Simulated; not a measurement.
# ZrO2 (CdI2 type): a single-point run

Aim: a sound single-point run of ZrO2 (CdI2 type). The structure is shown as the input types it.

Program: an electronic-structure code. Level of theory: Kohn-Sham DFT, with the functional, basis and potentials that each input names (as first typed). These are calculated values, not measurements.

### 1 The system as given

The structure is trigonal, space group P-3m1 (No. 164). Conventional cell: a = 3.276 Å, b = 3.276 Å, c = 5.590 Å, α = 90.00°, β = 90.00°, γ = 120.00°. Zr (site symmetry -3m) is surrounded by 6 O at 2.12 Å. O (site symmetry 3m) is surrounded by 3 Zr at 2.12 Å.

Structure file:

```cif
data_structure
_symmetry_space_group_name_H-M 'P 1'
_symmetry_Int_Tables_number 1
_cell_length_a 3.2764
_cell_length_b 3.2764
_cell_length_c 5.5901
_cell_angle_alpha 90.000
_cell_angle_beta 90.000
_cell_angle_gamma 120.000
_cell_volume 51.97
loop_
_atom_site_label
_atom_site_type_symbol
_atom_site_fract_x
_atom_site_fract_y
_atom_site_fract_z
_atom_site_occupancy
Zr1 Zr 0.00000 0.00000 0.00000 1
O1 O 0.33333 0.66667 0.17253 1
O2 O 0.66667 0.33333 0.82747 1
```

### 2 Running it

input.yaml

```yaml
crystal:
  lattice:
    - [3.276444423428, 0.0, 0.0]
    - [-1.638222211714, 2.837484104776, 0.0]
    - [0.0, 0.0, 5.5901047894]
  atoms:
    - { symbol: Zr, position: [0.0, 0.0, 0.0] }
    - { symbol: O, position: [0.3333333333333, 0.6666666666667, 0.1725319394] }
    - { symbol: O, position: [0.6666666666667, 0.3333333333333, 0.8274680606] }
basis:
  ecutwfc: 420
  ecutrho_ratio: 4
kpoints:
  mp_grid: { grid: [12, 12, 6] }
hamiltonian:
  xc: pbe
  hubbard: { sites: [{ species: Zr, l: d, u_eff: 20.0 }] }
scf:
  occupations: { method: gaussian, width: 0.05 }
  max_iter: 100
output:
  forces: true
  stress: true
```

The run is started by

```sh
$ dft run input.yaml --threads 2 --pin off --max-ram 2662MiB --backend cpu --events-out ev --progress --plain --runs-dir out
```

**Question.** How will this run end, and is anything wrong with its input?

The program finished normally. It gives a pressure of 22 GPa, which is large; a structure far from rest gives such values too, whatever the setting.

The suspect setting: hamiltonian.hubbard.sites is [{species: Zr, l: d, u_eff: 20.0}]. The Hubbard parameter is far from any physical value.

To check: delete hamiltonian.hubbard.sites.

Timing: of two timed runs behind this (inputs of 3 atoms), the shorter took 4.6 s of wall time and the longer 22 s, on 2 threads of Arm Neoverse V1. For example: PBE single point, 22 s. The hosts were shared with other jobs. The program was a development build.
